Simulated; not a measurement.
## NiP in the zincblende structure

Computed with an electronic-structure code (plane waves, PAW, 420 eV cutoff): PBE, scalar-relativistic, collinear spin, 12×12×12 k-mesh, Gaussian smearing of 0.05 eV; PAW files: the program's generated set soft_2.

```
Ni P
1.0
     0.00000    2.52056    2.52056
     2.52056    0.00000    2.52056
     2.52056    2.52056    0.00000
Ni P
1 1
Direct
  0.00000 0.00000 0.00000
  0.25000 0.25000 0.25000
```

The start was a prototype's sites filled with these elements. The Crystallography Open Database lists the compound in space group Pbca, so this is a trial structure.

Magnetic state: non-magnetic, site spin moments none.

The cell above was scaled in volume, its shape and atoms being fixed by the lattice's symmetry. Energies are counted from the cell above.

The cell is relaxed to zero pressure at this level.

| V (Å³/atom) | ΔE (meV/atom) | P from the stress (GPa) |
| --- | --- | --- |
| 15.133 | 18.91 | 7.40 |
| 15.373 | 9.56 | 5.12 |
| 15.693 | 2.17 | 2.35 |
| 16.014 | 0.00 | -0.12 |
| 16.334 | 2.52 | -2.34 |
| 16.654 | 9.22 | -4.32 |
| 17.135 | 26.17 | -6.90 |
| 17.615 | 50.25 | -9.08 |

**Question.** Do the energies and the pressures agree? Compare −ΔE/ΔV between neighbouring points (1 meV/Å³ = 0.1602 GPa) with the mean of their pressures.

**Answer.** 
```
interval (Å³/atom)  −ΔE/ΔV (GPa)  mean P (GPa)
    15.13 to 15.37           6.2           6.3
    15.37 to 15.69           3.7           3.7
    15.69 to 16.01           1.1           1.1
    16.01 to 16.33          -1.3          -1.2
    16.33 to 16.65          -3.4          -3.3
    16.65 to 17.13          -5.7          -5.6
    17.13 to 17.61          -8.0          -8.0
```
They differ by 0.04 GPa at most.

**Question.** What do the two routes give for V0, B0 and B0′?

**Answer.** A third-order Birch–Murnaghan fit of the energies: V0 = 16.00 Å³/atom, B0 = 118 GPa, B0′ = 4.6. A polynomial of P in ln V, with B = −dP/d ln V at P = 0: V0 = 16.00 Å³/atom, B0 = 118 GPa, B0′ = 4.6.

B0·V0 = 117.5 GPa × 16.00 Å³ = 11.73 eV/atom sets the scale: near the minimum ΔE ≈ ½ B0 V0 x², with x = V/V0 − 1, and a pressure of 1.2 GPa squeezes the volume by about 1 %. At the ends of the curve: x = −5.4 % predicts 17.1 meV/atom and the run gives 18.9; x = +10.1 % predicts 60.1 meV/atom and the run gives 50.3. Compression costs more and expansion less than the parabola says, since the crystal stiffens as it shrinks; B0′ measures that. The run is a metal.

Timing: 8 of the runs behind this (inputs of 2 atoms) needed 5 to 22 s of wall time each (median 5.5 s), on 2 threads of Arm Neoverse V2. Launch command: `dft run input.yaml --threads 2 --pin off --max-ram 2662MiB --backend cpu --events-out ev --progress --plain --runs-dir out`. The hosts were shared, and the program was a development build.
